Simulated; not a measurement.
# Sc2Cu2Ge4O13: field gradients at two levels of theory

Cell: a computed structure from the Materials Project (it need not be an observed phase), ions relaxed with PBE at fixed cell.

```
Sc Cu Ge O
1.0
     4.98142    0.00000    0.00000
     0.00000    8.87220    0.00000
    -1.31404    0.00000   12.36997
Sc Cu Ge O
4 4 8 26
Direct
  0.95403 0.06212 0.62691
  0.04597 0.56212 0.37309
  0.04597 0.93788 0.37309
  0.95403 0.43788 0.62691
  0.95291 0.99785 0.87687
  0.04709 0.49785 0.12313
  0.04709 0.00215 0.12313
  0.95291 0.50215 0.87687
  0.60214 0.75000 0.51503
  0.39786 0.25000 0.48497
  0.38881 0.75000 0.99295
  0.61119 0.25000 0.00705
  0.32293 0.75000 0.75112
  0.67707 0.25000 0.24888
  0.49017 0.75000 0.23338
  0.50983 0.25000 0.76662
  0.80422 0.41708 0.00431
  0.19578 0.91708 0.99569
  0.19578 0.58292 0.99569
  0.80422 0.08292 0.00431
  0.28962 0.75000 0.43294
  0.71038 0.25000 0.56706
  0.87720 0.41569 0.25275
  0.12280 0.91569 0.74725
  0.12280 0.58431 0.74725
  0.87720 0.08431 0.25275
  0.20652 0.41717 0.49454
  0.79348 0.91717 0.50546
  0.79348 0.58283 0.50546
  0.20652 0.08283 0.49454
  0.55173 0.75000 0.87271
  0.44827 0.25000 0.12729
  0.21125 0.25000 0.67604
  0.78875 0.75000 0.32396
  0.45223 0.25000 0.34664
  0.54777 0.75000 0.65336
  0.36623 0.25000 0.89320
  0.63377 0.75000 0.10680
  0.71479 0.08723 0.75805
  0.28521 0.58723 0.24195
  0.28521 0.91277 0.24195
  0.71479 0.41277 0.75805
```

Atom numbers follow the list; atoms alike are taken as one site, whose name carries the number of the first.

First run. Method: Kohn–Sham DFT, PBE, plane waves and PAW, scalar-relativistic, collinear spin, 420 eV cutoff, Γ-centred 5×3×2 k-points, Fermi–Dirac smearing 0.02 eV. Start moments as typed (μB): 0 0 0 0 -1 1 1 -1 0 0 0 0 0 0 0 0 0 0 0 0 0 0 0 0 0 0 0 0 0 0 0 0 0 0 0 0 0 0 0 0 0 0 by atom.

| site | atom | V_zz (10²¹ V/m²) | η | m (μB) |
| --- | --- | --- | --- | --- |
| Sc | 1 | -2.80 | 0.96 | 0.00 |
| Cu | 5 | -11.02 | 0.18 | -0.59 |
| Ge9 | 9 | 5.43 | 0.01 | 0.00 |
| Ge11 | 11 | 2.72 | 0.95 | 0.00 |
| Ge13 | 13 | 2.52 | 0.78 | 0.00 |
| Ge15 | 15 | 4.44 | 0.54 | 0.00 |
| O17 | 17 | -11.12 | 0.35 | -0.01 |
| O21 | 21 | 9.62 | 0.32 | 0.01 |
| O23 | 23 | 9.49 | 0.88 | 0.06 |
| O27 | 27 | 8.97 | 0.09 | 0.00 |
| O31 | 31 | -10.90 | 0.75 | 0.02 |
| O35 | 35 | 13.56 | 0.30 | 0.01 |
| O37 | 37 | -10.59 | 0.77 | 0.02 |
| O39 | 39 | 9.22 | 0.77 | -0.06 |

Second run. The same atoms and settings, except that the functional is r2SCAN and the cutoff is 500 eV.

Task: What does the second run give?

Result: 

```json
{"site": "Sc", "atom": "1", "V_zz": "-2.78", "η": "0.96", "change of V_zz": "+0.02", "m (μB)": "0.00"}
{"site": "Cu", "atom": "5", "V_zz": "-12.23", "η": "0.21", "change of V_zz": "-1.21", "m (μB)": "-0.68"}
{"site": "Ge9", "atom": "9", "V_zz": "5.68", "η": "0.00", "change of V_zz": "+0.25", "m (μB)": "0.00"}
{"site": "Ge11", "atom": "11", "V_zz": "2.75", "η": "0.93", "change of V_zz": "+0.03", "m (μB)": "0.00"}
{"site": "Ge13", "atom": "13", "V_zz": "2.75", "η": "0.68", "change of V_zz": "+0.23", "m (μB)": "0.00"}
{"site": "Ge15", "atom": "15", "V_zz": "4.70", "η": "0.53", "change of V_zz": "+0.26", "m (μB)": "0.00"}
{"site": "O17", "atom": "17", "V_zz": "-10.38", "η": "0.53", "change of V_zz": "+0.74", "m (μB)": "-0.01"}
{"site": "O21", "atom": "21", "V_zz": "9.68", "η": "0.33", "change of V_zz": "+0.06", "m (μB)": "0.00"}
{"site": "O23", "atom": "23", "V_zz": "9.42", "η": "0.84", "change of V_zz": "-0.07", "m (μB)": "0.06"}
{"site": "O27", "atom": "27", "V_zz": "8.91", "η": "0.06", "change of V_zz": "-0.06", "m (μB)": "0.00"}
{"site": "O31", "atom": "31", "V_zz": "-10.83", "η": "0.74", "change of V_zz": "+0.07", "m (μB)": "0.02"}
{"site": "O35", "atom": "35", "V_zz": "13.42", "η": "0.31", "change of V_zz": "-0.14", "m (μB)": "0.01"}
{"site": "O37", "atom": "37", "V_zz": "-10.54", "η": "0.76", "change of V_zz": "+0.05", "m (μB)": "0.01"}
{"site": "O39", "atom": "39", "V_zz": "9.18", "η": "0.72", "change of V_zz": "-0.04", "m (μB)": "-0.06"}
```

The largest change of V_zz is on Cu, from -11.02 to -12.23. In per cent, |V_zz| changes by -1 on Sc, +11 on Cu, +1 to +9 on Ge, -7 to +1 on O (all sites that start above 0.5). Where |V_zz| stays above 0.1, η moves most on O17, from 0.35 to 0.53. The table leaves out 1 of the 15 sites, with |V_zz| up to 9.58; their tensors move by 0.12 at most along any direction. The statements above cover all sites. The absolute magnetisation of the cell goes from 3.7 to 4.1 μB.

The magnetic order is the one that the run reached from its start moments, not necessarily the measured one.
For the first run: The largest force is 0.3 eV/Å, so the atoms aren't at the calculated equilibrium and relaxing them would move these values.
For the second run: At this cell the r2SCAN pressure is -5 GPa, so with r2SCAN the cell would shrink if it were relaxed. The entry's cell may itself be off. The largest force is 0.5 eV/Å, so the atoms aren't at the calculated equilibrium and relaxing them would move these values. The program didn't check the stability of this electronic state in full, so a lower one may lie near.

Cost: of two timed runs behind this (inputs of 42 atoms), the shorter took 3.1 min of wall time and the longer 4.7 min, on 4 threads of Intel Xeon Platinum 8488C (Sapphire Rapids). Launch command: `dft run input.yaml --threads 4 --pin off --max-ram 10240MiB --backend cpu --events-out ev --progress --plain --runs-dir out`. The hosts were shared with other jobs. The program was a development build.
